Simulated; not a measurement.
# Sm3BRh: competing structures

Theory: DFT PBE, scalar-relativistic, plane waves, PAW, and for the lanthanide a 4f-in-core norm-conserving potential. All cells share a 690 eV cutoff and Γ-centred k meshes spaced at most about 0.3 Å⁻¹ (about 0.25 or finer for metals, 2π included). No spin polarisation.

Formation energies are uncorrected and refer to the elements' standard structures at the same level.

All energies are static (0 K, no zero-point motion). Larger cells and other orderings weren't all tried, so the list isn't exhaustive. The k mesh leaves some 4 meV/atom of noise in the energy of each metallic cell.

Invented guesses were relaxed alike, and ends that match in structure were merged. ΔE counts from the first row. Coordination counts Rh or Sm atoms around B (for each partner element, those within 1.25 times its shortest distance or 1.15 times the sum of covalent radii, where it is the nearest in units of that sum or under 1.3; a plus sign parts groups by distance over the sum of covalent radii; the shortest distance is added where it exceeds 1.18 times the sum of covalent radii). The ends were matched against large subsets of the Crystallography Open Database and the Materials Project, so a missing match doesn't prove that a structure is unreported.

```csv
#,reached from,type and space group,atoms,Å³/atom,coordination,ΔE (meV/atom),gap on mesh (eV),in databases
1,random cell,P-6m2 (No. 187),5,27.0,B 3+2,0,0.00,no match
2,Pr3InN type (Pm-3m),"antiperovskite, Pm-3m (No. 221)",5,25.1,B 6,4,0.00,no match
3,Ca3AuN type (Pm-3m),"antiperovskite, Pm-3m (No. 221)",5,29.9,B 12 from 3.8 Å,489,0.00,no match
```

The first two are tied within the noise. The first: Space group P-6m2 (No. 187), hexagonal, a = 4.203 Å, c = 8.827 Å. Sm on a site of symmetry -6m2 has 3 B at 2.43 Å, 6 Sm at 3.68 Å and 6 Sm at 4.20 Å; Sm on a site of symmetry 3m is surrounded by 1 B at 2.77 Å, 3 Rh at 2.93 Å, 1 Sm at 3.29 Å, 3 Sm at 3.68 Å and 6 Sm at 4.20 Å; around B lie 3 Sm at 2.43 Å and 2 Sm at 2.77 Å; Rh is surrounded by 6 Sm at 2.93 Å. Its energy over the elements is +0.10 eV/atom. The separate elements lie lower, so it is unstable against them. An observed structure of this formula, if there is one, may be missing.

```yaml
crystal:
  lattice:
    - [4.20282, 0.00000, 0.00000]
    - [-2.10141, 3.63975, 0.00000]
    - [0.00000, 0.00000, 8.82704]
  atoms:
    - { symbol: Sm, position: [0.00000, 0.00000, 0.00000] }
    - { symbol: Sm, position: [0.66667, 0.33333, 0.31386] }
    - { symbol: Sm, position: [0.66667, 0.33333, 0.68614] }
    - { symbol: B, position: [0.66667, 0.33333, 0.00000] }
    - { symbol: Rh, position: [0.33333, 0.66667, 0.50000] }
```

The second: Space group Pm-3m (No. 221), cubic, a = 5.007 Å. Around Sm lie 2 B at 2.50 Å, 4 Rh at 3.54 Å and 8 Sm at 3.54 Å; B has 6 Sm at 2.50 Å; Rh is surrounded by 12 Sm at 3.54 Å. Counting Rh or Sm atoms around B, the first has B 3+2 and the second has B 6. Cells relaxed within their symmetry can be saddle points. Some types were kept out of the candidates beforehand, so the set may lack a known form.

The lanthanide is trivalent by construction, without f bands, f moments or other valences. The reference runs of the other elements, and any phases without the lanthanide, used 420 eV, which shifts energies against them by under 10 meV/atom. The lanthanide's reference is the lowest of its hcp, dhcp and fcc cells.
